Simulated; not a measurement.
## BeF$_{2}$, a known structure type with other elements, at an estimated volume

```yaml
crystal:
  lattice:
    - [2.50334, 4.25959, 0.04976]
    - [-2.36971, 4.18244, 0.00472]
    - [0.04945, 0.03453, 5.43291]
  atoms:
    - { symbol: Be, position: [0.50353, 0.50219, 0.98937] }
    - { symbol: Be, position: [0.52757, 0.98949, 0.32148] }
    - { symbol: Be, position: [0.98318, 0.48913, 0.64404] }
    - { symbol: F, position: [0.18890, 0.21272, 0.50109] }
    - { symbol: F, position: [0.80549, 0.40911, 0.83098] }
    - { symbol: F, position: [0.59030, 0.17555, 0.18000] }
    - { symbol: F, position: [0.79026, 0.79423, 0.49903] }
    - { symbol: F, position: [0.18935, 0.60017, 0.85188] }
    - { symbol: F, position: [0.41705, 0.80422, 0.18067] }
```

The numbers come from plane-wave PAW DFT: PBEsol, no spin polarisation, 420 eV, 4×4×4 Γ-centred k points, fermi-dirac occupations (width 0.1 eV). Nothing was relaxed.

- Forces: The largest is on F6: 6.92 eV/Å, components (-2.08, 5.35, -3.86). It makes 175° with the line to a nearest neighbour, Be2 at 1.32 Å, pointing away from it.
- Formation energy: -3.11 eV an atom against the elements' usual phases (free molecules for gases, crystals otherwise, with no correction for O₂ or N₂), so it is bound against them; other compounds may still compete. Relaxing would lower it.
- Electronic structure: The gap is 7.82 eV, indirect (the least direct gap found is 7.88 eV). A semilocal functional usually gives too small a gap.
- Band edges: Within 0.7 eV of the edges, the states project mainly on F p (100 %) below the gap and on Be s (71 %) and F s (16 %) above it.

Origin: a known structure type with other elements, at an estimated volume, so it need not be a known compound. Caveats: atoms or cell far from equilibrium.

Run time: the run behind this (9 atoms in its input) needed 2.2 min (wall time) on one thread (processor not recorded). The program was a development build.
